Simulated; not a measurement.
Computed with DFT PBE, scalar-relativistic, plane waves, PAW. Cutoff 420 eV, Γ-centred meshes of about 0.25 Å⁻¹ or finer for metals and 0.3 Å⁻¹ for insulators (2π included), Gaussian smearing. Collinear spin where magnetic atoms keep a moment.

These are static total energies at zero pressure.

Compare these two cells of Al₂O₅, each relaxed at this level.

A. (no moments)

Space group Pmmn:1 (No. 59). a = 3.757 Å, b = 11.435 Å, c = 3.724 Å, α = 90.00°, β = 90.00°, γ = 90.00°
```tsv
atom	site	symmetry	x	y	z
Al	4e	m..	0.5000	0.3526	0.8248
O	4e	m..	0.5000	0.3210	0.3220
O	2a	mm2	0.5000	0.5000	0.7856
O	4e	m..	0.0000	0.3018	0.8320
```

B. (ferromagnetic moments up to 0.6 μB)

Space group P-3m1 (No. 164). a = 2.908 Å, b = 2.908 Å, c = 12.214 Å, α = 90.00°, β = 90.00°, γ = 120.00°
```json
{"atom": "Al", "site": "2d", "symmetry": "3m.", "x": "0.3333", "y": "0.6667", "z": "0.1126"}
{"atom": "O", "site": "2c", "symmetry": "3m.", "x": "0.0000", "y": "0.0000", "z": "0.4502"}
{"atom": "O", "site": "2d", "symmetry": "3m.", "x": "0.6667", "y": "0.3333", "z": "0.1677"}
{"atom": "O", "site": "1a", "symmetry": "-3m.", "x": "0.0000", "y": "0.0000", "z": "0.0000"}
```

Question: Which form is favoured at zero pressure, and by what margin per atom?

Answer: B is lower, by 275 meV/atom. A has space group Pmmn (No. 59), 11.4 Å³/atom and a gap of 2.88 eV on its mesh; B has space group P-3m1 (No. 164), 12.8 Å³/atom and a gap of 0.62 eV. Counting O atoms around Al (those within 1.25 times the shortest such distance or 1.15 times the sum of covalent radii, 1.27 where that leaves under three; a plus sign parts nearer from farther groups), A has Al 1+4 and B has Al 3+3. A and B both hold O–O pairs. Their magnetic states differ too, which can make part of the margin. In A, Al is surrounded by 1 O at 1.69 Å, 4 O at 1.89–1.97 Å and 1 O at 2.18 Å; O on a site of symmetry m is surrounded by 1 O at 1.52 Å and 2 Al at 1.89–1.91 Å; O on a site of symmetry mm2 is surrounded by 2 Al at 1.69 Å; 1 more site not described. In B, Al has 3 O at 1.81 Å and 3 O at 2.17 Å; O on a site of symmetry 3m has 1 O at 1.22 Å; O on a second site of symmetry 3m is surrounded by 3 Al at 1.81 Å; 1 more site not described. Both come from trial cells of a structure search, whose lowest cell (P1, 12.9 Å³/atom) lies 31 meV/atom below the lower of the two.

No dispersion correction is applied, so the spacing and binding between layers, chains or molecules are poorly described (P-3m1), and this can change margins and order among such cells. Kohn–Sham gaps at this level usually fall short of measured ones. The magnetic state reached may not be the lowest. B has imaginary phonons (to 114i cm⁻¹), so it is a saddle point at this level. A kick in its own cell came back all the same. Other cells relaxed within their symmetry can be saddle points. Some structure types and database cells were kept out of the candidates from the start, so a known form may be missing.

Wall time of the runs, where recorded: PBE cell relaxation (3 runs, 7 to 21 atoms), 25 s to 6.2 min each on 1 to 4 threads; PBE phonon run, 10 min on 3 threads. They ran on Intel Xeon 6975P-C (Granite Rapids). Launch command of the longest: `dft run input.yaml --threads 3 --pin off --max-ram 7680MiB --backend cpu --events-out ev --progress --plain --runs-dir out`. The times give a sense of scale, and aren't a controlled comparison. The hosts were shared with other jobs. The program was a development build.
